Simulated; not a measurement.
Input

```yaml
crystal:
  lattice:
    - [3.8386783143, 0.0, 0.0]
    - [-1.9193391571, 3.3243929371, 0.0]
    - [0.0, 0.0, 6.1610978905]
  atoms:
    - { symbol: La, position: [0.3333333333, 0.6666666667, 0.25] }
    - { symbol: La, position: [0.6666666667, 0.3333333333, 0.75] }
hamiltonian:
  xc: revpbe
  pseudopotentials:
    kind: paw
    paw:
      La: "pseudopotentials/La.paw"
basis:
  ecutwfc: 420
  fft_grid_basis: typed
kpoints:
  mp_grid: { grid: [16, 16, 9], shift: [0, 0, 0] }
magnetization:
  spin_polarized: false
scf:
  occupations: { method: fermi_dirac, width: 0.1 }
```

and its output:

```
Engine: dft, x86_64-unknown-linux-gnu
Pseudopotentials: kind: paw
Pseudopotential: La, paw, valence charge 11, recommended cutoff 420 eV (normal) 
Functional definition: revPBE
  parameter kappa = 1.245
  parameter beta = 0.06672455060314922
  exchange = pbe_x(kappa = kappa, mu = beta*pi^2/3)
  correlation = pbe_c(beta = beta)
Crystal: 2 atoms, lattice volume = 78.623 Å³
Basis set: ecut = 420 eV, 1545 PW (Γ)
Bands: 15, of which v1, the nominal top of the filled ones, is band 11 counted from 1 (10 counted from 0)
Symmetry: 24 space group operations
Space group: P63/mmc (ITA 194), of the structure as read, at distance tolerance 4.3e-5 Å
k-points: 150 of 2304
Non-local potential: La, projectors of the file, l = 0: 3, l = 1: 2, l = 2: 2, l = 3: 3
PAW form: soft (Blöchl's): semilocal exchange-correlation on the pseudo side does not see the compensation charge
PAW frozen core: La, regenerated for the run's functional, and the local potential with it (the file was generated under x = pbe(κ = 0.804, μ = 0.2195149727645171), c = pbe(β = 0.06672455060314922))
PAW one-centre angular grid: La, 590 points (default); XC on 64 Gauss nodes
Initial density: superposition of atomic densities (neutral atoms: chi_scale 0, normalization atom), corrected by the library's trained network
Initial wavefunctions: pseudopotential atomic-orbital guess
Functional: x = revpbe(κ = 1.245, μ = 0.2195149727645171), c = pbe(β = 0.06672455060314922)
SCF iter   1: F=—  HF=-12513.946630 eV  |F-HF|=—  |Δ(HF+E_count)|=         —  Δρ=2.54e-3  dr2=1.93e-3  ethr=1.77e-3  ⟨swp⟩=5.9  Hψ=12057  notcnv=0
SCF iter   2: F=—  HF=-12513.949070 eV  |F-HF|=—  |Δ(HF+E_count)|=   2.44e-3  Δρ=1.52e-3  dr2=8.06e-4  ethr=8.75e-6  ⟨swp⟩=2.1  Hψ=5237  notcnv=0
SCF iter   3: F=—  HF=-12513.950853 eV  |F-HF|=—  |Δ(HF+E_count)|=   1.78e-3  Δρ=2.45e-4  dr2=4.07e-5  ethr=3.66e-6  ⟨swp⟩=2.0  Hψ=4180  notcnv=0
SCF iter   4: F=—  HF=-12513.950854 eV  |F-HF|=—  |Δ(HF+E_count)|=   1.58e-6  Δρ=7.65e-5  dr2=5.63e-6  ethr=1.85e-7  ⟨swp⟩=2.0  Hψ=4175  notcnv=0
SCF iter   5: F=—  HF=-12513.950856 eV  |F-HF|=—  |Δ(HF+E_count)|=   1.18e-6  Δρ=2.48e-5  dr2=5.96e-7  ethr=2.56e-8  ⟨swp⟩=2.7  Hψ=4258  notcnv=0
SCF iter   6: F=-12513.950856 eV  HF=-12513.950856 eV  |F-HF|=3.32e-9  |Δ(HF+E_count)|=   1.22e-7  Δρ=4.27e-6  dr2=1.44e-8  ethr=4.55e-10  ⟨swp⟩=3.0  Hψ=4973  notcnv=0
SCF 1 converged in 6 iterations: F = -12513.950856 eV  dr2 = 1.44e-8
SCF converged after 6 iterations
Free energy (F): -12513.950856 eV
Harris-Foulkes:  -12513.950856 eV  (|F-HF|=3.32e-9)
Internal energy: -12513.817385 eV  (E = F + TS)
E sigma→0 (E₀):  -12513.884121 eV
Entropy (-TS):   -0.133470 eV (-66.735 meV/atom)
Fermi energy:    10.374416 eV
--- Per-component energies (eV) ---
  E_band       = -106.297153
  E_kinetic    = 384.031429
  E_local      = -706.233934  (includes V_loc(G=0)·N_el)
  E_nonlocal   = 188.399861
  E_hartree    = 222.877958
  E_xc         = -277.961399
  E_vxc        = -293.581486  (∫ρ·V_xc dr)
  E_paw        = -10844.956584  (= ΣΔE_a)
  E_vpaw       = -124.671075  (= ΣTr[D̂ρ^β])
  E_aug_tail   = -0.000000  (compensation charges beyond the density's cutoff)
  E_ewald      = -1479.895074
  E_core_change = -0.079643  (= ΣΔE_core)
  E_smearing   = -0.133470  (= −TS)
  E_closure    = 0.000000  (closes the sum)
  Σ components = -12513.950856   (vs F -12513.950856, Δ=0.00e0)
```

Cost: the run behind this (2 atoms in its input) took 3 s on 2 threads (processor not recorded). The program was a development build.
